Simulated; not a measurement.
From formation energies to a reaction energy: Si3Ge2C5

These are results of DFT PBE, scalar-relativistic, plane waves, PAW, not measurements. All cells share a 420 eV cutoff and Γ-centred k meshes spaced at most about 0.3 Å⁻¹ (2π included). No spin polarisation.

Formation energies are uncorrected and refer to the elements' standard structures at the same level.

Temperature and zero-point effects are left out. The reference form of C is held partly by dispersion forces, which this level lacks.

A trial structure of Si3Ge2C5 (reached from: Si/Ge ordered on a cell of SiC; relaxed: space group P3m1 (No. 156), a = 3.158 Å, c = 12.936 Å) has a formation energy of 0.072 eV/atom. At its composition the lowest mixture among the elements and 5 reference phases computed alike (others may be missing) consists of these:

| phase | source | ΔE_f (eV/atom) |
| --- | --- | --- |
| Ge (solid) | element | -0.003 |
| C (solid) | element | 0.000 |
| SiC (P6_3mc) | Materials Project | -0.204 |

The lowest database cell of Ge (-0.003) lies slightly below the reference, hence the non-zero entry.

Problem. Write the balanced decomposition and find its energy per atom, per formula unit and per mole of formula units.

Solution. Balancing Si, Ge and C gives Si3Ge2C5 → 2 Ge + 2 C + 3 SiC. The left side holds 10 atoms, and the products take 2/10 (Ge), 2/10 (C) and 6/10 (SiC) of them. The mixture therefore lies at 2/10 × (-0.003) + 2/10 × (0.000) + 6/10 × (-0.204) = -0.123 eV/atom. The reaction energy is -0.123 − (0.072) = -0.195 eV/atom. Times 10 atoms that is -1.950 eV per Si3Ge2C5, and times 96.485 it is -188 kJ per mole of Si3Ge2C5. Decomposition is downhill, so the trial structure is unstable against this mixture.
